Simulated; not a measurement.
Input deck for the program, then the block of the output on the nuclei.

The cell is an entry of the Crystallography Open Database (COD) whose atoms were relaxed with PBE, the cell held.

```yaml
crystal:
  lattice:
    - [5.93, 0.0, 0.0]
    - [0.0, 10.48, 0.0]
    - [0.0, 0.0, 7.03]
  atoms:
    - { symbol: K, position: [0.265241316, 0.5858352872, 0.1138327624] }
    - { symbol: K, position: [0.234758684, 0.4141647128, 0.6138327624] }
    - { symbol: K, position: [0.765241316, 0.9141647128, 0.3861672376] }
    - { symbol: K, position: [0.734758684, 0.0858352872, 0.8861672376] }
    - { symbol: K, position: [0.734758684, 0.4141647128, 0.8861672376] }
    - { symbol: K, position: [0.765241316, 0.5858352872, 0.3861672376] }
    - { symbol: K, position: [0.234758684, 0.0858352872, 0.6138327624] }
    - { symbol: K, position: [0.265241316, 0.9141647128, 0.1138327624] }
    - { symbol: Zr, position: [0.2789911107, 0.25, 0.1596184405] }
    - { symbol: Zr, position: [0.2210088893, 0.75, 0.6596184405] }
    - { symbol: Zr, position: [0.7789911107, 0.25, 0.3403815595] }
    - { symbol: Zr, position: [0.7210088893, 0.75, 0.8403815595] }
    - { symbol: O, position: [0.1612955046, 0.75, 0.3922613889] }
    - { symbol: O, position: [0.3387044954, 0.25, 0.8922613889] }
    - { symbol: O, position: [0.6612955046, 0.75, 0.1077386111] }
    - { symbol: O, position: [0.8387044954, 0.25, 0.6077386111] }
    - { symbol: O, position: [0.0170645313, 0.1211993807, 0.2305787494] }
    - { symbol: O, position: [0.4829354687, 0.8788006193, 0.7305787494] }
    - { symbol: O, position: [0.5170645313, 0.3788006193, 0.2694212506] }
    - { symbol: O, position: [0.9829354687, 0.6211993807, 0.7694212506] }
    - { symbol: O, position: [0.9829354687, 0.8788006193, 0.7694212506] }
    - { symbol: O, position: [0.5170645313, 0.1211993807, 0.2694212506] }
    - { symbol: O, position: [0.4829354687, 0.6211993807, 0.7305787494] }
    - { symbol: O, position: [0.0170645313, 0.3788006193, 0.2305787494] }
kpoints:
  mp_grid: { grid: [4, 3, 4] }
scf:
  occupations: { method: fermi_dirac, width: 0.02 }
hamiltonian:
  xc: r2scan
  pseudopotentials: { kind: paw }
output:
  forces: true
  stress: true
  populations: true
  efg:
    quadrupole_moments_barn: { K: 0.0603, Zr: -0.176, O: -0.02558 }
    contact_densities: true
```

```sh
dft run input.yaml --threads 1 --pin off --max-ram 3072MiB --backend cpu --events-out ev --progress --plain --runs-dir out
```

Of the output, the block on the nuclei alone is shown; the set-up, the SCF iterations, energies, forces and stress are cut. One atom of each set with nearly equal values is shown.

```
--- PAW observables at the nuclei: V_zz in 10²¹ V/m², potentials from the cell's mean, atoms counted from 1 ---
  atom   1  K  V_zz =    +1.513307   η = 0.3395   by run symmetry: allowed   C_q = +2.2065 MHz
            electrostatic potential = -2065.586764 V   contact ρ = 34723.401541 e/Å³
  atom   9  Zr V_zz =    +7.367423   η = 0.9663   by run symmetry: allowed   C_q = -31.3533 MHz
            electrostatic potential = -5919.968124 V   contact ρ = 490170.610700 e/Å³
  atom  13  O  V_zz =    -1.966308   η = 0.3872   by run symmetry: allowed   C_q = +1.2162 MHz
            electrostatic potential = -622.515221 V   contact ρ = 2153.145528 e/Å³
  atom  17  O  V_zz =    +0.884518   η = 0.2105   by run symmetry: allowed   C_q = -0.5471 MHz
            electrostatic potential = -622.245356 V   contact ρ = 2152.180574 e/Å³
```

Hardware: 1 thread of Arm Neoverse N1 (aarch64; 8 cores open to the job, memory cap 3.0 GiB, no GPU), a shared host with a load of 0.3 a core. Wall time 5.2 min, CPU time 5.2 min, peak memory 1.8 GiB.

Without spin–orbit coupling (the program notes it for Zr) the gradients can shift by some per cent, and by up to a factor of two, as the program warns.
